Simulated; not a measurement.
Fluorite ZnF2 was relaxed with 5 functionals, cell and atoms free, the symmetry of the start kept (meshes: PBE 10×10×10, r2SCAN 8×8×8, PBEsol 8×8×8, LDA 8×8×8, HSE06 6×6×6). (Calculated; spin-unpolarised; the phase may be known or hypothetical.)

The HSE06 result:
```xyz
3
Lattice="0.0000 2.5068 2.5068 2.5068 0.0000 2.5068 2.5068 2.5068 0.0000" Properties=species:S:1:pos:R:3 pbc="T T T"
Zn    0.0000    0.0000    0.0000
F     1.2534    1.2534    1.2534
F     3.7602    3.7602    3.7602
```

Space group Fm-3m (No. 225), cubic; a = 5.014 Å in the conventional setting, 10.50 Å³ an atom. Around Zn lie 8 F at 2.17 Å; around F lie 4 Zn at 2.17 Å.

Problem. How does the cell change with PBEsol?

Solution. a = 4.992 Å; the volume differs by -1.3 % from HSE06's. Zn is surrounded by 8 F at 2.16 Å; F is surrounded by 4 Zn at 2.16 Å.

Problem. What lattice does r2SCAN give?

Solution. a = 4.985 Å; the volume differs by -1.7 % from HSE06's. Zn has 8 F at 2.16 Å; F has 4 Zn at 2.16 Å.

Problem. Held at the r2SCAN cell, what mean stress do LDA and PBE find, and does its sign point to their own minimum?

Solution. Yes. LDA -6.18 GPa, and its relaxed volume is -4.4 % from r2SCAN's; PBE +7.26 GPa, and its relaxed volume is +5.7 % from r2SCAN's. Compression counts positive, so a positive stress asks for a larger cell.

Wall time of the runs with 3 atoms in the input: LDA single point, 0.69 s; PBE band structure, 0.85 s; PBEsol relaxation, 3 s; LDA relaxation, 3.7 s; r2SCAN relaxation, 5.9 s; PBE relaxation, 9.6 s; HSE06 relaxation, 66 s. They ran on 2 threads of Arm Neoverse V2. Each time covers all that its run computed. The hosts were shared, so the times are rough. The program was a development build.
